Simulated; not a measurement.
**Calculated with an electronic-structure code: InHF2, settings compared**

The input file (plane waves):

```yaml
crystal:
  lattice:
    - [5.580142, 0.0, 0.0]
    - [0.0, 4.837538, 0.0]
    - [0.0, 0.0, 3.469024]
  atoms:
    - { symbol: H, position: [0.52, 0.213, 0.0] }
    - { symbol: H, position: [0.02, 0.787, 0.5] }
    - { symbol: F, position: [0.636, 0.018, 0.0] }
    - { symbol: F, position: [0.136, 0.982, 0.5] }
    - { symbol: F, position: [0.362, 0.478, 0.0] }
    - { symbol: F, position: [0.862, 0.522, 0.5] }
    - { symbol: In, position: [0.0, 0.26438, 0.0] }
    - { symbol: In, position: [0.5, 0.73562, 0.5] }
  symmetry: { tolerance: 0.0003 }
kpoints:
  mp_grid: { grid: [3, 4, 5], shift: [0, 0, 0] }
magnetization:
  spin_polarized: false
scf:
  occupations: { method: fermi_dirac, width: 0.0213 }
hamiltonian:
  pseudopotentials: { kind: paw }
  xc: pbe
basis:
  ecutwfc: 420
output:
  forces: true
  stress: true
  eigenvalues: true
```

The command:

```bash
dft run input.yaml --threads 1 --pin off --max-ram 2560MiB --backend cpu --events-out ev --progress --plain --runs-dir out
```

Origin of the cell: a known structure type with other elements, at an estimated volume, so it need not be a known compound.

Output of this run (shortened):

```
SCF iter   1: F=—  HF=-14457.456256 eV  Δρ=3.67e-3  dr2=9.09e-3  defer=1
SCF iter   2: F=—  HF=-14457.458287 eV  Δρ=1.98e-3  dr2=2.27e-3  defer=50
SCF iter   3: F=—  HF=-14457.459300 eV  Δρ=9.02e-4  dr2=8.16e-4  defer=32
SCF iter   4: F=—  HF=-14457.459815 eV  Δρ=2.63e-4  dr2=7.43e-5  defer=32
SCF iter   5: F=—  HF=-14457.459997 eV  Δρ=2.14e-4  dr2=2.72e-5  defer=32
SCF iter   6: F=—  HF=-14457.460000 eV  Δρ=3.68e-5  dr2=1.18e-6  defer=32
SCF iter   7: F=-14457.460002 eV  HF=-14457.460002 eV  Δρ=9.95e-6  dr2=8.66e-8
SCF 1 converged in 7 iterations: F = -14457.460002 eV  dr2 = 8.66e-8
SCF converged after 7 iterations
Free energy (F): -14457.460002 eV
Harris-Foulkes:  -14457.460002 eV  (|F-HF|=1.83e-7)
Internal energy: -14457.459983 eV  (E = F + TS)
E sigma→0 (E₀):  -14457.459993 eV
Entropy (-TS):   -0.000019 eV (-0.002 meV/atom)
Fermi energy:    9.683388 eV
--- Per-component energies (eV) ---
  E_band       = -201.271398
  E_kinetic    = 1345.127011
  E_local      = -4632.656418  (includes V_loc(G=0)·N_el)
  E_nonlocal   = 1030.267247
  E_hartree    = 1774.371186
  E_xc         = -774.145656
  E_vxc        = -638.383192  (∫ρ·V_xc dr)
  E_paw        = -9102.124300  (= ΣΔE_a)
  E_vpaw       = -854.377024  (= ΣTr[D̂ρ^β])
  E_aug_tail   = 0.006631  (compensation charges beyond the density's cutoff)
  E_ewald      = -4098.305683
  E_smearing   = -0.000019  (= −TS)
  Σ components = -14457.460002   (vs F -14457.460002, Δ=0.00e0)
--- Forces (eV/Å), atoms counted from 1 ---
  atom   1  H      0.657371    -1.030231     0.000000
  atom   2  H      0.657371     1.030231     0.000000
  atom   3  F     -1.646025     3.245956     0.000000
  atom   4  F     -1.646025    -3.245956     0.000000
  atom   5  F      0.901804    -2.093732     0.000000
  atom   6  F      0.901804     2.093732     0.000000
  atom   7  In     0.086919     0.383712     0.000000
  atom   8  In     0.086919    -0.383712     0.000000
  max |Σ_I F_I| component: 1.39e-4 eV/Å
--- Stress (GPa, compression-positive) ---
       28.501842       0.000000       0.000000
        0.000000      20.023561       0.000000
        0.000000       0.000000      38.478723
  P = ⅓ Tr σ = 29.0014 GPa (290.014 kbar)
```

The same input was run again with these changes:

1. `scf.occupations.width` 0.0213 → default; `scf.occupations.method` fermi_dirac → tetrahedron_uncorrected
2. `basis.ecutwfc` 420 → "33.1 Ry"; `scf.algorithm` default → density_mixing
3. `magnetization` { spin_polarized: false } → { spin_polarized: true } (starts: small); `scf.eigensolver.kind` default → davidson; `basis.precision` default → f64; typed moments: H1 0.2, H2 0.2, F3 0.2, F4 0.2, F5 0.2, F6 0.2, In7 0.2, In8 0.2
4. `scf.n_extra_bands` default → 4

| run | end | SCF iterations | P (GPa) | max force component (eV/Å) | moment (μB) | ΔE(σ→0) (meV/atom) |
| --- | --- | --- | --- | --- | --- | --- |
| base | converged | 7 | 29.00 | 3.246 | – | 0 |
| 1 | converged | 7 | 29.00 | 3.246 | – | 0.00 |
| 2 | converged | 7 | 28.98 | 3.248 | – | -2.43 |
| 3 | converged | 16 | 29.00 | 3.246 | 0.00 | 0.00 |
| 4 | converged | 7 | 29.00 | 3.246 | – | 0.00 |

Energies are compared only where functional, datasets, charge and starting cell are the same.

Caveats of the base run: the given cell is far from equilibrium, with atoms too close or a volume far off.

Run 3: a starting moment was lost.

The base run ran for 10 s of wall time on 1 CPU thread(s) of a shared host, from the program's own first density.
